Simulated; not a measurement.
**H-SiSi-F chair bilayer (AB) in a perpendicular field**

What dipole does a perpendicular field induce in the H-SiSi-F chair bilayer (AB)? A positive field points along +c.

Program: an electronic-structure code. Level of theory: plane-wave DFT, LDA, built-in PAW. Results are calculated unless marked as measured.

Report form: the programs' logs are mostly left out.

## (1) The structure

The cell holds 8 atoms: 2 F, 4 Si and 2 H. Cell: a = 3.663 Å, b = 3.663 Å, c = 28.180 Å, α = 90.0°, β = 90.0°, γ = 120.0°. Regions: layer 1: H-SiSi-F chair, 4 atoms (1 F, 2 Si and 1 H); layer 2: H-SiSi-F chair, 4 atoms (1 F, 2 Si and 1 H). Vacuum lies along c.

## (2) Relaxation

The starting cell is a guess, so the in-plane lattice and the atoms are relaxed first, with the slab cut off from its images along the normal. The program lengthens the vector along the normal by itself, so c and the volume that it reports differ from the typed ones.

Contents of input.yaml:

```yaml
crystal:
  lattice:
    - [3.663, 0.0, 0.0]
    - [-1.8315, 3.1722510541, 0.0]
    - [0.0, 0.0, 28.18]
  atoms:
    - { symbol: F, position: [0.6666666667, 0.3333333333, 0.3193754436] }
    - { symbol: Si, position: [0.6666666667, 0.3333333333, 0.378992193] }
    - { symbol: Si, position: [0.3333333333, 0.6666666667, 0.4052519517] }
    - { symbol: H, position: [0.3333333333, 0.6666666667, 0.4556422995] }
    - { symbol: F, position: [0.0, 0.0, 0.5443577005] }
    - { symbol: Si, position: [0.0, 0.0, 0.60397445] }
    - { symbol: Si, position: [0.6666666667, 0.3333333333, 0.6302342087] }
    - { symbol: H, position: [0.6666666667, 0.3333333333, 0.6806245564] }
  periodic: [true, true, false]
kpoints:
  mp_grid: { grid: [12, 12, 1] }
hamiltonian:
  xc: lda
scf:
  occupations: { method: fermi_dirac, width: 0.05 }
  convergence: { dr2_threshold: 1.0e-09 }
relax:
  f_tol: 0.004
  max_steps: 90
  cell: {}
output:
  write_potential: true
  write_density: true
  volumetric_format: npy
```

Started as:

```sh
$ dft run input.yaml --threads 2 --pin off --max-ram 3072MiB --backend cpu --events-out ev --progress --plain --runs-dir out
```

Elapsed: 4.7 min, on 2 threads of Arm Neoverse V2, shared host; peak memory 0.68 GiB.

Relaxation path:

```
step  energy less that of the first step (eV)  largest force component (eV/Å)  volume (Å³)
   1                                   0.0000                          2.7678       513.14
   2                                  -0.5036                          1.6146       547.73
   3                                  -0.6391                          0.0648       564.13
   4                                  -0.6533                          0.1261       566.42
   5                                  -0.6538                          0.1010       567.55
   6                                  -0.6574                          0.0218       566.70
   7                                  -0.6579                          0.0078       566.26
   8                                  -0.6579                          0.0041       566.31
   9                                  -0.6579                          0.0007       566.31
 10*                                  -0.7098                          0.0073       566.31
  11                                  -0.7106                          0.0141       570.31
  12                                  -0.7102                          0.0035       571.73
  13                                  -0.7100                          0.0017       572.26
 14*                                  -0.7130                          0.0022       572.26
```

Relaxation steps marked * repeat the geometry before them on a plane-wave basis chosen anew for their cell, so energy and pressure can jump there.

Forces are held to the 6 operations that the run works with; a distortion that breaks them can't arise in this run.

```
cell as run  before  after  change
      a (Å)   3.663  3.868  +5.6 %
      b (Å)   3.663  3.868  +5.6 %
```

The atoms that moved most (Å, along periodic axes as changes of fractional coordinates times the final cell, across vacuum about the mean position):

```
atom     dx     dy      dz  length
 Si7  0.000  0.000  -0.646   0.646
  F1  0.000  0.000   0.642   0.642
  H4  0.000  0.000   0.605   0.605
 Si6  0.000  0.000  -0.600   0.600
 Si2  0.000  0.000   0.562   0.562
  H8  0.000  0.000  -0.562   0.562
  F5  0.000  0.000  -0.524   0.524
 Si3  0.000  0.000   0.523   0.523
```

Numbers from this step:

```
energy at zero smearing : -4054.0410 eV
```

The lattice constant a goes from 3.663 to 3.868 Å.

## (3) Single point, field 0

A sawtooth potential applies the field, turning back in the middle of the vacuum. With the dipole correction the typed value is the field outside the slab. The induced dipole is small, so the SCF threshold is tight.

The cell differs from the one that the last finished run ended in (c 44.160 → 26.976 Å).

Contents of input.yaml:

```yaml
crystal:
  lattice:
    - [3.8682687768, 0.0, 0.0]
    - [-1.9341343884, 3.3500190294, 0.0]
    - [0.0, 0.0, 26.9763250558]
  atoms:
    - { symbol: F, position: [0.6666666667, 0.3333333333, 0.3336258731] }
    - { symbol: Si, position: [0.6666666667, 0.3333333333, 0.392944517] }
    - { symbol: Si, position: [0.3333333333, 0.6666666667, 0.4189078017] }
    - { symbol: H, position: [0.3333333333, 0.6666666667, 0.4746019684] }
    - { symbol: F, position: [0.0, 0.0, 0.5254154653] }
    - { symbol: Si, position: [0.0, 0.0, 0.5849001237] }
    - { symbol: Si, position: [0.6666666667, 0.3333333333, 0.610601975] }
    - { symbol: H, position: [0.6666666667, 0.3333333333, 0.6663741269] }
kpoints:
  mp_grid: { grid: [18, 18, 1] }
  band_path:
    path: [[0, 0, 0], [0.5, 0, 0], [0.33333333, 0.33333333, 0], [0, 0, 0]]
    npoints: 16
hamiltonian:
  xc: lda
scf:
  occupations: { method: fermi_dirac, width: 0.02585 }
  convergence: { dr2_threshold: 1.0e-10 }
efield:
  axis: 3
  dipole_correction: true
  ramp_position: 0.97
  ramp_width: 0.06
  amplitude: 0
output:
  dos: { projected: true, e_range: [-6, 5] }
  bader: true
  write_potential: true
  write_density: true
  volumetric_format: npy
  elf: true
```

It took 1.8 min on 2 threads; peak memory 0.68 GiB; 3 min of CPU time.

This step gave:

- energy at zero smearing: -4054.0405 eV
- work function, upper face: 3.283 eV
- work function, lower face: 6.854 eV
- dipole along the normal: 0.2557 e·Å
- step between the vacuum levels: -3.571 eV

Running mean over a fixed 2.7 Å (it still follows the layers) of the planar mean; the ramp of the sawtooth is left out. The electron's electrostatic potential energy less the Fermi level by z:

z (Å), electron's electrostatic potential energy less the Fermi level (eV) and a bar from the least value:
```
      3.5       6.85 ##############################
      4.0       6.85 ##############################
      4.5       6.85 ##############################
      5.0       6.85 ##############################
      5.5       6.85 ##############################
      6.0       6.85 ##############################
      6.5       6.84 ##############################
      7.0       6.78 ##############################
      7.5       6.17 #############################
      8.0       5.05 ##########################
      8.5       4.03 ########################
      9.0       2.16 ####################
      9.5      -0.90 #############
     10.0      -3.93 #######
     10.5      -5.36 ####
     11.0      -5.51 ####
     11.5      -4.86 #####
     12.0      -2.74 ##########
     12.5      -0.02 ###############
     13.0       1.48 ###################
     13.5       1.71 ###################
     14.0       0.78 #################
     14.5      -1.53 ############
     15.0      -4.72 #####
     15.5      -6.72 #
     16.0      -7.21 
     16.5      -6.90 #
     17.0      -5.35 ####
     17.5      -2.47 ##########
     18.0       0.35 ################
     18.5       2.04 ####################
     19.0       2.63 #####################
     19.5       3.07 ######################
     20.0       3.24 ######################
     20.5       3.27 ######################
     21.0       3.28 ######################
     21.5       3.28 ######################
     22.0       3.28 ######################
     22.5       3.28 ######################
     23.0       3.28 ######################
     23.5       3.28 ######################
```

The density of states has structure finer than the step of the table below, so its rows give means over 0.25 eV, whole bins alone (the curve runs from -6 to 1.99 eV). Peaks (eV: height): -5.670: 13.9, -5.610: 10.3, -5.230: 10.2, -4.950: 5.75, -4.510: 13.2, -3.930: 9.86, -2.830: 21.5.

Density of states against energy, zero at the Fermi level; means over each step:

```
energy (eV)  density of states (states/eV a cell)
      -5.75                                  4.02
      -5.50                                  5.21
      -5.25                                  8.51
      -5.00                                  2.70
      -4.75                                  1.90
      -4.50                                  6.02
      -4.25                                  2.71
      -4.00                                  3.47
      -3.75                                  1.14
      -3.50                                  1.06
      -3.25                                  1.17
      -3.00                                  1.86
      -2.75                                  6.68
      -2.50                                  2.40
      -2.25                                  1.70
      -2.00                                  1.53
      -1.75                                  1.34
      -1.50                                  1.29
      -1.25                                  1.39
      -1.00                                 0.889
      -0.75                                 0.686
      -0.50                                 0.558
      -0.25                                 0.479
       0.00                                 0.249
       0.25                                 0.884
       0.50                                  1.68
       0.75                                  1.32
       1.00                                  1.06
       1.25                                 0.979
       1.50                                  2.33
       1.75                                  3.05
```

Projected DOS per atom over height of the atomic layer and energy from the Fermi level. Layers: F Si Si H F Si Si H from below.

Ten even steps from '_' (0.00 states/eV) to '@' (4.89 states/eV), each cell a mean:
```
__________::..__
__________::____
________________
__________..____
__________..____
________________
________________
________________
____..__________
__....__________
____..__________
____..__________
____..__________
....::..____..__
____________..__
____________..__
____..______..__
________....--..
..______________
%%..____________
@@....__________
____________....
```
Columns: height of the atomic layer (Å) from 9 to 18.0 (not evenly spaced); rows upwards: energy from the Fermi level (eV) from -5.96 to 1.96.

Electronic bands along the path, in eV, zero at the Fermi level:

```
  point  band 13  band 14  band 15  band 16  band 17  band 18  band 19  band 20
      Γ    -1.69    -1.69    -0.11    -0.01    -0.01     1.54     2.14     2.14
halfway    -3.97    -2.49    -2.46    -0.81     0.50     1.82     2.19     3.11
      M    -4.54    -3.00    -2.83    -1.31     0.15     1.35     1.85     3.12
halfway    -4.52    -3.95    -2.81    -2.25     1.48     1.95     3.20     3.47
      K    -4.69    -4.34    -2.99    -2.65     1.86     2.90     3.43     3.80
halfway    -4.10    -3.19    -2.56    -1.50     1.26     2.32     2.91     3.12
      Γ    -1.69    -1.69    -0.11    -0.01    -0.01     1.54     2.14     2.14
```

Valence density in the ca plane at fractional y = 0.333, with atoms of F and Si and H within 0.2 Å of it. It is the smooth field of the valence electrons, not physical close to the nuclei.

Ten steps, logarithmic in the rise over the least value, from '0' (0.00 × 1e0 e/Å³) to '9' (9.56 × 1e0 e/Å³), each cell a mean:
```
00000000000000000012222233321000000012333221
00000000000000000146653333321000000012333333
00000000000000000269974212321000000012321244
00000000000000000269974212321000000012321244
00000000000000000146753333321000000012333333
00000000000000000013322233321000000012333322
00000000000000000000011223221100001111232211
00000000000000000000000122221110011111222110
00000000000000000000000122221110111111222110
00000000000000000000001223221100011111232210
```
Columns run along c (16.0 Å, from fractional 0.07 to 0.66 of the cell), rows up along a (3.9 Å). Atoms in or near the plane, at fractional coordinates: F at (0.33, 0.67), Si at (0.39, 0.67), Si at (0.61, 0.67).

Electrostatic potential energy in the ca plane at fractional y = 0.333, with atoms of F and Si and H within 0.2 Å of it. With pseudopotentials it is smooth inside the atoms' cores, unlike the true potential.

Ten even steps from '0' (-50 eV) to '9' (4 eV), each cell a mean:
```
99999999999999999999998777899999999998877789
99999999999999999996576323789999999998741368
99999999999999999951034000489999999998500036
99999999999999999951023000489999999998500036
99999999999999999985476212689999999998731258
99999999999999999999998767899999999998876788
99999999999999999999999888889999999998888899
99999999999999999999999988889999999988888999
99999999999999999999999988889999999988888999
99999999999999999999999988889999999998888899
```
Columns run along c (16.0 Å, from fractional 0.07 to 0.66 of the cell; values clipped at the 3rd and 97th percentile), rows up along a (3.9 Å). Atoms in or near the plane, at fractional coordinates: F at (0.33, 0.67), Si at (0.39, 0.67), Si at (0.61, 0.67).

ELF in the ca plane at fractional y = 0.333, with atoms of F and Si and H within 0.2 Å of it. It is the smooth field of the valence electrons, not physical close to the nuclei.

Values in units of 1e-1, 6 rows by 16 columns, each cell a mean:
```
 0.0  0.0  0.0  0.5  5.0  4.7  5.7  7.3  1.4  0.2  0.4  5.6  7.3  6.3  8.7  5.3
 0.0  0.0  0.0  1.1  7.2  6.9  3.1  4.1  0.8  0.0  0.3  4.7  3.4  8.8 10.0  8.9
 0.0  0.0  0.0  1.0  7.0  7.0  3.5  5.3  0.9  0.0  0.3  5.1  4.2  8.4 10.0  8.5
 0.0  0.0  0.0  0.3  3.5  3.0  6.2  7.3  1.7  0.3  0.6  5.3  7.9  4.8  6.6  3.2
 0.0  0.0  0.0  0.0  0.2  0.4  5.0  5.5  3.1  0.7  2.2  3.7  6.0  1.3  0.3  0.1
 0.0  0.0  0.0  0.1  0.6  0.6  5.5  6.2  2.6  0.6  1.9  4.1  6.8  1.9  1.2  0.2
```
Columns run along c (16.0 Å, from fractional 0.15 to 0.74 of the cell), rows up along a (3.9 Å). Atoms in or near the plane, at fractional coordinates: F at (0.33, 0.67), Si at (0.39, 0.67), Si at (0.61, 0.67), H at (0.67, 0.67).

The work function of the upper face is 3.28 eV.

## (4) Atoms held, field 0.1 V/Å

input.yaml: that of step 3 with these lines changed.

```diff
@@ -29,6 +29,4 @@
   ramp_width: 0.06
-  amplitude: 0
+  amplitude: 0.1
 output:
-  dos: { projected: true, e_range: [-6, 5] }
-  bader: true
   write_potential: true
@@ -36,2 +34 @@
   volumetric_format: npy
-  elf: true
```

Elapsed: 46 s, on 2 threads; peak memory 0.65 GiB; 68 s of CPU time.

The dipole is 0.310 e·Å, 0.0548 e·Å from its value without field.

## (5) Single point, field -0.1 V/Å

input.yaml: that of step 4 with these lines changed.

```diff
@@ -29,3 +29,3 @@
   ramp_width: 0.06
-  amplitude: 0.1
+  amplitude: -0.1
 output:
```

It took 43 s on 2 threads; peak memory 0.65 GiB; 71 s of CPU time.

The dipole is 0.198 e·Å, -0.0578 e·Å from its value without field.

## (6) Atoms held, field 0.5 V/Å

input.yaml: that of step 5 with these lines changed.

```diff
@@ -29,3 +29,3 @@
   ramp_width: 0.06
-  amplitude: -0.1
+  amplitude: 0.5
 output:
```

It took 36 s on 2 threads; peak memory 0.66 GiB.

The dipole is 0.517 e·Å, 0.261 e·Å from its value without field, and the gap 0.567 eV.

## (7) Single point, field -0.3 V/Å

input.yaml: that of step 6 with these lines changed.

```diff
@@ -29,4 +29,6 @@
   ramp_width: 0.06
-  amplitude: 0.5
+  amplitude: -0.3
 output:
+  dos: { projected: true, e_range: [-6, 5] }
+  bader: true
   write_potential: true
@@ -34 +36,2 @@
   volumetric_format: npy
+  elf: true
```

Elapsed: 98 s, on 2 threads; peak memory 0.66 GiB.

The dipole is 0.0780 e·Å, -0.178 e·Å from its value without field.

## (8) Response, atoms held

This step: plane-wave DFT, LDA, built-in PAW; response to a field along the normal, atoms held.

The dipoles give the slope, and the difference of two potentials shows where the field is screened.

This step gave:

```yaml
equivalent_conductor_thickness_p_eps_0ae: 7.859 Å
distance_between_the_outer_atoms: 8.976 Å
```

Dipole of the cell against applied field:

```
applied field (V/Å)  dipole of the cell (e·Å)
             -0.300                    0.0780
             -0.100                     0.198
              0.000                     0.256
              0.100                     0.310
              0.500                     0.517
```

(Continued in part 2 of 2.)

[Logs are printed without paths, hosts, clocks, repeated set-up lines and the standing remarks that a program may print on its own settings, such as how far it seeks lower states.]

[Hosts, paths, dates, database ids (printed as entryN), source tags and the programs' standing remarks are cut or masked in the printed files.]

[Maps of the electrostatic potential energy from the program leave out the sawtooth potential of an applied field or a dipole correction, so their vacuum need not be flat; planar profiles and work functions include it.]

[The density of states shown here was stored with 400 of the rows of the run's finer table, so its peaks can read low, often by over a quarter, or be missed, and its means over a window can be off by a tenth or more.]
